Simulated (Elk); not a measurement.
A metal with nuclear charge 55.78 (Cs–Ba)

The nuclei carry fractional charges, and the cell as many electrons: an alchemical model of alloying.

Elk 11.2.3 (with local patches), all-electron APW+lo, LDA, scalar-relativistic bands, R·Kmax = 7.5, lmax = 8, energies extrapolated to zero smearing, Fermi–Dirac smearing of 0.054 eV, spheres of 2.60 bohr, meshes bcc 10×10×10, fcc 10×10×10, hcp 9×9×5; all structures at 78.88 Å³/atom, hcp at c/a = 1.62. For eight real non-magnetic metals such differences agreed with a second LAPW code within 2 meV/atom on the same meshes, but the meshes themselves leave up to 10 meV/atom. N(EF) comes from the interpolated density of states. The volume was set, not relaxed.

Question: Which structure is lowest at this volume?

Answer: fcc, 2 meV/atom below hcp, too close to call on these meshes:

```tsv
structure	E − E(bcc, no spin) (meV/atom)	N(EF), interpolated DOS (states/eV/atom)
bcc	0.0	1.42
fcc	-9.1	1.37
hcp	-6.7	1.54
```

Cost: 3 timed runs behind this took 27 to 74 s of wall time each, on one thread of Arm Neoverse N1. Launch command: `OMP_NUM_THREADS=1 elk`. The hosts were shared with other jobs, which can slow a run.
